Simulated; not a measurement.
CdTe (zincblende) was relaxed with r2SCAN, strained in 3 ways (changes of length per length), its atoms relaxed again with r2SCAN, and run with HSE06. No spin polarisation and no zero-point or thermal motion.

Epitaxial +3.27 % in the plane normal to [111], free normal strain -2.62 %. Input:
```yaml
crystal:
  lattice:
    - [-0.1287693517, 3.2584402963, 3.2584402963]
    - [3.2584402963, -0.1287693517, 3.2584402963]
    - [3.2584402963, 3.2584402963, -0.1287693517]
  atoms:
    - { symbol: Cd, position: [-0.0037214991, -0.0037214991, -0.0037214991] }
    - { symbol: Te, position: [0.2537214991, 0.2537214991, 0.2537214991] }
kpoints:
  mp_grid: { grid: [4, 4, 4] }
  band_path:
    path:
      - [0.0, 0.0, 0.0]
      - [-0.5, -0.5, 0.0]
      - [-0.375, -0.375, 0.25]
      - [-0.375, 0.0, 0.375]
      - [0.0, 0.0, 0.5]
      - [-0.5, -0.25, 0.25]
      - [-0.020833, 0.0, 0.020833]
    npoints: 1
hamiltonian:
  xc: hse06
scf:
  occupations: { method: fixed }
  n_extra_bands: 4
output:
  forces: true
  stress: true
  eigenvalues: true
  write_density: true
  write_potential: true
  elf: true
  volumetric_format: npy
```

Main results, then levels in eV from the Fermi energy at the points of the path (names of the unstrained zone, bands numbered from 0):
```
Crystal: 2 atoms, lattice volume = 73.292 Å³
Basis set: ecut = 420 eV, 1429 PW (Γ)
Symmetry: 6 space group operations
Space group: R3m (ITA 160)
k-points: 13 of 64 (time reversal used)
Free energy (F): -15243.564644 eV
Fermi energy:    6.129274 eV
--- Forces (eV/Å), atoms counted from 1 ---
  atom   1  Cd      0.00951      0.00951      0.00951
  atom   2  Te    -0.00949    -0.00949    -0.00949
--- Stress (GPa, compression-positive) ---
       -1.195279       0.727111       0.727111
        0.727111      -1.195279       0.727111
        0.727111       0.727111      -1.195279
  P = ⅓ Tr σ = -1.1953 GPa (-11.953 kbar)
```
```tsv
point	band_14	band_15	band_16	band_17	band_18	band_19	band_20
Γ	-9.378	-0.223	-0.223	0.000	1.234	5.194	5.194
X	-8.816	-4.357	-2.027	-1.710	3.038	3.556	9.069
U	-8.773	-4.211	-2.469	-1.706	3.309	5.405	7.791
K	-8.806	-4.251	-2.586	-1.425	3.785	4.810	7.734
L	-9.005	-4.467	-0.887	-0.700	2.532	5.958	6.067
W	-8.757	-4.203	-2.349	-2.131	4.680	5.326	6.267
(-0.021,0,0.021)	-9.378	-0.354	-0.238	-0.003	1.347	5.182	5.220
```

The HSE06 gap is direct at Γ: 1.23 eV. With the atoms held, the mean pressure is -1.2 GPa (compression positive). The stress of a hybrid is loosely converged here.

Problem. Xy shear, engineering strain (angle) +3.16 % gives these blocks instead:
```yaml
crystal:
  lattice:
    - [0.0518232908, 3.2799551157, 3.2799551157]
    - [3.2799551157, 0.0518232908, 3.2799551157]
    - [3.3317784066, 3.3317784066, 1.0e-10]
  atoms:
    - { symbol: Cd, position: [0.0031164195, 0.0031164195, -0.0031164195] }
    - { symbol: Te, position: [0.2468835805, 0.2468835805, 0.2531164195] }
kpoints:
  mp_grid: { grid: [4, 4, 4] }
  band_path:
    path:
      - [0.0, 0.0, 0.0]
      - [-0.5, -0.5, 0.0]
      - [-0.375, -0.375, 0.25]
      - [-0.375, 0.0, 0.375]
      - [0.0, 0.0, 0.5]
      - [-0.5, -0.25, 0.25]
    npoints: 1
```
What comes out?

Solution.
```
Crystal: 2 atoms, lattice volume = 70.555 Å³
Basis set: ecut = 420 eV, 1391 PW (Γ)
Symmetry: 4 space group operations
Space group: Imm2 (ITA 44)
k-points: 18 of 64 (time reversal used)
Free energy (F): -15243.588842 eV
Fermi energy:    6.572349 eV
--- Forces (eV/Å), atoms counted from 1 ---
  atom   1  Cd      0.00000      0.00000    -0.00627
  atom   2  Te      0.00000      0.00000      0.00625
--- Stress (GPa, compression-positive) ---
        0.242172      -0.632134       0.000000
       -0.632134       0.242172       0.000000
        0.000000       0.000000       0.230134
  P = ⅓ Tr σ = 0.2382 GPa (2.382 kbar)
```
```tsv
point	band_14	band_15	band_16	band_17	band_18	band_19	band_20
Γ	-9.385	-0.163	-0.092	0.000	1.435	5.259	5.413
X	-8.777	-4.496	-2.081	-1.815	3.104	3.552	9.633
U	-8.761	-4.386	-2.697	-1.503	3.804	4.996	8.171
K	-8.746	-4.365	-2.646	-1.626	3.600	5.247	8.029
L	-8.979	-4.628	-0.856	-0.757	2.634	6.028	6.070
W	-8.708	-4.336	-2.439	-2.246	4.969	5.377	6.376
```
The HSE06 gap is direct at Γ: 1.44 eV. With the atoms held, the mean pressure is +0.2 GPa (compression positive). (The program warns that its thresholds are loose for a hybrid's stress.)

Uniaxial -1.95 % along z, other directions held. These blocks change:
```yaml
crystal:
  lattice:
    - [0.0, 3.2799551157, 3.215995991]
    - [3.2799551157, 0.0, 3.215995991]
    - [3.2799551157, 3.2799551157, 0.0]
  atoms:
    - { symbol: Cd, position: [0.0, 0.0, 0.0] }
    - { symbol: Te, position: [0.25, 0.25, 0.25] }
kpoints:
  mp_grid: { grid: [4, 4, 4] }
  band_path:
    path:
      - [0.0, 0.0, 0.0]
      - [-0.5, -0.5, 0.0]
      - [-0.375, -0.375, 0.25]
      - [-0.375, 0.0, 0.375]
      - [0.0, 0.0, 0.5]
      - [-0.5, -0.25, 0.25]
    npoints: 1
output:
  forces: true
  stress: true
  eigenvalues: true
```

```
Crystal: 2 atoms, lattice volume = 69.196 Å³
Basis set: ecut = 420 eV, 1379 PW (Γ)
Symmetry: 8 space group operations
Space group: I-4m2 (ITA 119)
k-points: 13 of 64 (time reversal used)
Free energy (F): -15243.586737 eV
Fermi energy:    6.796118 eV
--- Forces (eV/Å), atoms counted from 1 ---
  atom   1  Cd      0.00000      0.00000      0.00000
  atom   2  Te      0.00000      0.00000      0.00000
--- Stress (GPa, compression-positive) ---
        0.958034       0.000000       0.000000
        0.000000       0.958034       0.000000
        0.000000       0.000000       1.293075
  P = ⅓ Tr σ = 1.0697 GPa (10.697 kbar)
```
```tsv
point	band_14	band_15	band_16	band_17	band_18	band_19	band_20
Γ	-9.383	-0.064	-0.064	0.000	1.551	5.434	5.436
X	-8.726	-4.486	-2.038	-2.038	3.227	3.317	9.886
U	-8.703	-4.385	-2.695	-1.703	3.558	5.236	8.253
K	-8.723	-4.444	-2.697	-1.613	3.675	5.371	8.217
L	-8.938	-4.671	-0.894	-0.794	2.589	5.953	6.084
W	-8.672	-4.383	-2.477	-2.293	5.099	5.345	6.384
```

With HSE06 the gap is 1.55 eV and direct, at Γ. With the atoms held, the mean pressure is +1.1 GPa (compression positive). The stress of a hybrid is loosely converged here.

No spin-orbit coupling is included; it can move band edges with weight on the heavy atoms by tenths of an eV.

The meshes of the hybrids are coarse, so their gaps aren't converged to the digits shown.

Timing: 3 timed runs behind this (HSE06 single point; inputs of 2 atoms) took 16 to 20 s of wall time each, on 4 threads (processor not recorded). Launch command: `dft run input.yaml --threads 4 --pin off --max-ram 3686MiB --backend cpu --events-out ev --progress --plain --runs-dir out`. The program was a development build.
